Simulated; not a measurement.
## RbPbCl3, relaxation

Launch command:

```bash
dft run input.yaml --threads 2 --pin off --max-ram 3584MiB --backend cpu --events-out ev --progress --plain --runs-dir out
```

The input file (plane waves):

```yaml
crystal:
  lattice:
    - [5.496491, 0.0, 0.0]
    - [0.0, 5.496491, 0.0]
    - [0.0, 0.0, 5.496491]
  atoms:
    - { symbol: Pb, position: [0.0, 0.0, 0.0] }
    - { symbol: Cl, position: [0.5, 0.0, 0.0] }
    - { symbol: Cl, position: [0.0, 0.5, 0.0] }
    - { symbol: Cl, position: [0.0, 0.0, 0.5] }
    - { symbol: Rb, position: [0.5, 0.5, 0.5] }
  symmetry: { tolerance: 0.0003 }
kpoints:
  mp_grid: { grid: [5, 5, 5], shift: [0, 0, 0] }
magnetization:
  spin_polarized: false
scf:
  occupations: { method: fermi_dirac, width: 0.0265 }
  lower_state_search: "off"
hamiltonian:
  pseudopotentials: { kind: paw }
  xc: pbe
basis:
  ecutwfc: 420
  fft_grid_basis: typed
relax:
  max_steps: 80
  cell: { p_target: 0.0 }
output:
  forces: true
  stress: true
  eigenvalues: true
  bader: true
  populations: true
  elf: true
  write_potential: true
  volumetric_format: npy
  dos:
    e_range: [-12, 8]
    de: 0.05
    projected: { site_lists: { Cl: [Cl], Pb: [Pb], Rb: [Rb] } }
checkpoint:
  read: saved_state
```

Origin of the cell: a known structure type with other elements, at an estimated volume, so it need not be a known compound.

The saved state is a converged single point of the same cell.

Steps («new basis» is an SCF on plane waves selected anew at the same cell):

```csv
step,ΔF (meV/atom),max force component (eV/Å),P (GPa),volume (Å³),SCF iterations,step was
1,0.0,0.000,3.21,166.06,5,accepted
2,-32.8,0.000,0.81,179.75,6,accepted
3,-35.8,0.000,0.13,184.87,5,accepted
4,-35.9,0.000,0.01,185.93,5,accepted
5,-36.0,0.000,0.01,185.93,5,new basis
```

Before:

Space group Pm-3m (No. 221); the run's cell has a = 5.496 Å, b = 5.496 Å, c = 5.496 Å, α = 90.00°, β = 90.00°, γ = 90.00°. Shortest distances: Cl–Pb 2.75 Å.

The relaxed structure.

Space group Pm-3m (No. 221); the run's cell has a = 5.708 Å, b = 5.708 Å, c = 5.708 Å, α = 90.00°, β = 90.00°, γ = 90.00°. Shortest distances: Cl–Pb 2.85 Å.

```
CELL_PARAMETERS angstrom
5.70755 0.00000 0.00000
0.00000 5.70755 0.00000
0.00000 0.00000 5.70755
ATOMIC_POSITIONS crystal
Pb 0.00000 0.00000 0.00000
Cl 0.50000 0.00000 0.00000
Cl 0.00000 0.50000 0.00000
Cl 0.00000 0.00000 0.50000
Rb 0.50000 0.50000 0.50000
```

```
Free energy lowered by  : 36.0 meV/atom
Volume change           : 11.97 %
Final pressure          : 0.01 GPa
Relaxation steps listed : 5
Gap on the mesh         : 3.09 eV
```

Caveats: no spin-orbit coupling, though heavy elements are present; the relaxation held the start's symmetry, so the end may be a saddle point.

It ran for 19 s on 2 threads of Arm Neoverse V2, on a shared host, peak memory 0.44 GiB, from a saved density.
